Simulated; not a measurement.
**Could Ga$_{2}$PN exist in this structure?**

Plane-wave DFT with scalar-relativistic PAW potentials. The crystal relaxes under PBE to P3m1 with a = 3.553 Å, c = 5.901 Å, 16.13 Å³/atom. No spin polarisation. The structure is a made-up candidate, not known to be the stable one.

```
Ga P N
1.0
     3.55292    0.00000    0.00000
    -1.77646    3.07692    0.00000
     0.00000    0.00000    5.90095
Ga P N
2 1 1
Direct
  0.00000 0.00000 0.46677
  0.66667 0.33333 0.03787
  0.00000 0.00000 0.87045
  0.66667 0.33333 0.37292
```

Q: Test it against the elements, against displacements at the zone centre and against strain.

A:
- Energy over the elements: -0.172 eV/atom (PBE, standard states in the same functional, gases uncorrected)
- Optical modes at Γ: all 9 real, 91 to 564 cm⁻¹ (PBEsol, no gap at this level, so no LO-TO term)
- Least eigenvalue of the elastic tensor: 48 GPa (PBEsol, smearing 0.15 eV on a cell relaxed with it; where the run has no gap this value hangs on mesh and smearing)

It passes all three tests. So it is a local minimum against everything tried and bound against the elements. Modes at other wave vectors, other structures and decomposition into other compounds weren't tested here. The modes and the tensor belong to cells relaxed at their own level (15.52 Å³/atom for the tensor), not to the cell shown; modes and shear constants soften as a cell grows, so the larger cell shown may fail a test that the smaller one passes.

Run times: 9 timed runs behind this took 1.2 s to 15 min of wall time each (median 5.8 s), on 1 to 4 threads of various AMD EPYC, Arm Neoverse and Intel Xeon processors (where recorded). For example: PBE cell relaxation (4 atoms), 60 s on 2 threads; PBEsol phonon run, 10 min on 2 threads; PBEsol elastic-constant run (4 atoms), 15 min on 2 threads. This isn't a like-for-like benchmark. Some hosts were shared with other jobs. The program was a development build.
